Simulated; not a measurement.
The elements of this relaxed trial crystal are hidden behind letters.

```
lattice vectors (Å)
   5.8183    0.0000    0.0000
   0.0000    3.7525    0.0000
   0.0000    0.0000    6.1848
fractional positions
X 0.1867 0.2500 0.5881
X 0.3133 0.7500 0.0881
X 0.8133 0.7500 0.4119
X 0.6867 0.2500 0.9119
Z 0.4977 0.2500 0.3073
Z 0.0023 0.7500 0.8073
Z 0.5023 0.7500 0.6927
Z 0.9977 0.2500 0.1927
```

Method: DFT PBE, scalar-relativistic, plane waves, PAW. Plane waves to 420 eV, a 6×8×6 mesh through Γ for the 8-atom cell and 0.10 eV Gaussian smearing; no spin polarisation.

| Item | Value |
| --- | --- |
| Space group | Pnma (No. 62) |
| Conventional cell | a = 5.818 Å, b = 3.752 Å, c = 6.185 Å |
| Volume per atom | 16.88 Å³ |
| Density | 13.17 g/cm³ |
| Energy over the elements | −0.47 eV/atom |
| Gap on the 6×8×6 mesh of the 8-atom cell | 0 eV (a metal) |

Energies are uncorrected and count from the elements' standard states at the same level.

Problem. X is a p-block element of period 4 and Z is a d-block element of period 6. Which elements are they?

Solution. X = Ge, Z = Pt, so the formula is GePt, here in the MnP type. Density times volume gives a mean mass of 13.17 × 16.88/1.6605 = 133.9 u per atom, and this set has 133.9 u. Ge has 6 Pt at 2.51–2.70 Å and 2 Ge at 3.07 Å; Pt is surrounded by 6 Ge at 2.51–2.70 Å and 4 Pt at 2.99–3.03 Å. Other sets within the hints have nearly the same mass, so mass alone doesn't settle it; this one was computed.

These runs have no spin–orbit coupling, which can matter for Pt. A later test with randomly moved atoms came back to the same energy, though modes that don't fit the test's cell weren't probed.

Of two of the runs behind this (PBE cell relaxation; inputs of 8 atoms), the shorter took 8.9 s of wall time and the longer 74 s, on one thread of AMD EPYC 9R45 (Zen 5). Launch command: `dft run input.yaml --threads 1 --pin off --max-ram 2560MiB --backend cpu --events-out ev --progress --plain --runs-dir out`. The hosts were shared, and the program was a development build.
